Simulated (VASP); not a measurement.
Here is a VASP 6.6.1 calculation.

Contents of INCAR:

```
SYSTEM = PRu
ALGO = Fast
EDIFF = 1E-7
ENCUT = 520
GGA = PE
ISIF = 2
ISMEAR = -1
LASPH = .TRUE.
LCHARG = .TRUE.
LELF = .TRUE.
LREAL = .FALSE.
LVHAR = .TRUE.
LWAVE = .FALSE.
NBANDS = 27
NELM = 100
PREC = Accurate
SIGMA = 0.03
```

File KPOINTS:

```
k-points
0
G
  11 11 6
  0 0 0
```

POSCAR

```
PRu
1.0
    3.6657413552      0.0000000000      0.0000000000
   -1.8328706776      3.1746251373      0.0000000000
    0.0000000000      0.0000000000      6.1189551992
Ru P
2 2
Direct
    0.3333333333      0.6666666667      0.0018681008
    0.6666666667      0.3333333333      0.5018681008
    0.3333333333      0.6666666667      0.3741318992
    0.6666666667      0.3333333333      0.8741318992
```

Potentials or basis: VASP PAW PBE potentials, release 64 (Ru_pv, P).

Command:

```sh
$ cat potpaw_PBE.64/Ru_pv/POTCAR potpaw_PBE.64/P/POTCAR > POTCAR
$ mpirun -np 1 vasp_std > vasp.out
```

Q: What does it give for the pressure?

A: -0.1 GPa.

Q: Predict the band gap on the k mesh.

A: None (metal or under the smearing width).

Forces on the atoms (eV/Å):
```
Ru   0.000  0.000  0.002
Ru   0.000  0.000  0.002
P    0.000  0.000 -0.002
P    0.000  0.000 -0.002
```

Cost: the PBE single point behind this (4 atoms in its input) took 67 s of wall time on one MPI rank of Intel Xeon 6975P-C (Granite Rapids). The host was shared with other jobs, which can slow a run.
